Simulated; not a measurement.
This guess for HfZr4C3 is about to be relaxed.

```
Zr Hf C
1.0
     5.19724   -2.32500    0.00000
     5.19724    2.32500    0.00000
    -5.19447    0.00000    5.20000
Zr Hf C
4 1 3
Direct
  0.40000 0.40000 0.60000
  0.60000 0.60000 0.40000
  0.20000 0.20000 0.80000
  0.80000 0.80000 0.20000
  0.00000 0.00000 0.00000
  0.50000 0.50000 0.00000
  0.90000 0.90000 0.60000
  0.10000 0.10000 0.40000
```

Level of theory: DFT PBE, scalar-relativistic, plane waves, PAW. Cutoff 420 eV, Gaussian smearing, Γ-centred meshes. Cell and atoms relax first on a coarse mesh, the cell is then made exact in the group found at 0.06 to 0.08 Å, and last on a converged mesh; the steps can't lower the symmetry of their start. No spin polarisation.

A guess keeps its type if space group and coordination stay and the shape of the cell changes little (axis ratios within about 15 %, angles within 6°); the volume may change.

Question: Does it keep its structure type, or change into something else?

Answer: It keeps its type. The symmetry stays C2/m (No. 12). The volume per atom grows by 2.9 %, from 15.7 to 16.2 Å³. The shortest distance goes from 2.32 Å (Hf–C and Zr–C) to 2.25 Å (Zr–C). Counting neighbours within 15 % of an atom's shortest distance, the start has C 6, Hf 4, Zr 3/4 and the end C 6, Hf 4, Zr 3/4.

Formation energies are uncorrected and refer to the elements' standard structures at the same level.

Question: At what energy does it end?

Answer: −0.66 eV/atom.

The last run used an 8×8×6 mesh (in the run's order of axes) for its 8-atom cell and Gaussian smearing of 0.10 eV. Spin–orbit coupling, which can matter for Hf, is left out. The reference form of C is held partly by dispersion forces, which this level lacks. Symmetry constrained the relaxation, so the result can be a saddle point. Another cell of the same search, in R-3m, lies 45 meV/atom lower, so this cell isn't the stable form at this level.

In counts of neighbours, a slash parts the counts of unlike sites.

Wall time of the runs with 8 atoms in the input, where recorded: PBE single point, 43 s; PBE cell relaxation (3 runs), 43 s to 6.1 min each. They ran on one thread of Arm Neoverse V2. Launch command: `dft run input.yaml --threads 1 --pin off --max-ram 2560MiB --backend cpu --events-out ev --progress --plain --runs-dir out`. Each time covers all that its run computed. The hosts were shared, so the times are rough. The program was a development build.
